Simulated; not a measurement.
The guess for Cu4Ru was proposed by analogy with related compounds (R-3m, No. 166). Its size is a guess.

```
Cu Ru
1.0
     1.29550    0.74796   10.57667
    -1.29550    0.74796   10.57667
     0.00000   -1.49591   10.57667
Cu Ru
4 1
Cartesian
  0.0000 0.0000 6.3460
  0.0000 0.0000 19.0380
  0.0000 0.0000 25.3840
  0.0000 0.0000 12.6920
  0.0000 0.0000 0.0000
```

All numbers below come from DFT PBE, scalar-relativistic, plane waves, PAW. Cutoff 420 eV, Gaussian smearing, Γ-centred meshes. Cell and atoms relax first on a coarse mesh, the cell is then made exact in the group found at 0.06 to 0.08 Å, and last on a converged mesh; the steps can't lower the symmetry of their start. No spin polarisation.

A guess keeps its type if space group and coordination stay and the shape of the cell changes little (axis ratios within about 15 %, angles within 6°); the volume may change.

Question: Does it keep its structure type, or change into something else?

Answer: It keeps its type. The symmetry stays R-3m (No. 166). The volume per atom grows by 1.6 %, from 12.3 to 12.5 Å³. The shortest distance goes from 2.59 Å (Cu–Ru, Cu–Cu and Ru–Ru) to 2.56 Å (Cu–Cu). The ratio c/a of the conventional cell changes by a factor of 0.99. Counting neighbours within 15 % of an atom's shortest distance, the start has Cu 12, Ru 12 and the end Cu 12, Ru 12.

The last run used a 12×12×12 mesh for its 5-atom cell and Gaussian smearing of 0.10 eV. Symmetry constrained the relaxation, so the result can be a saddle point. Another cell of the same search, in P-3m1, lies 67 meV/atom lower, so this cell isn't the stable form at this level.

Wall-clock times, where recorded: PBE single point (5 atoms), 27 s; PBE cell relaxation (3 runs, 5 to 15 atoms), 33 s to 4.8 min each. They ran on one thread of Arm Neoverse V2. Launch command: `dft run input.yaml --threads 1 --pin off --max-ram 2560MiB --backend cpu --events-out ev --progress --plain --runs-dir out`. This isn't a like-for-like benchmark. The hosts were shared, so the times are rough. The program was a development build.
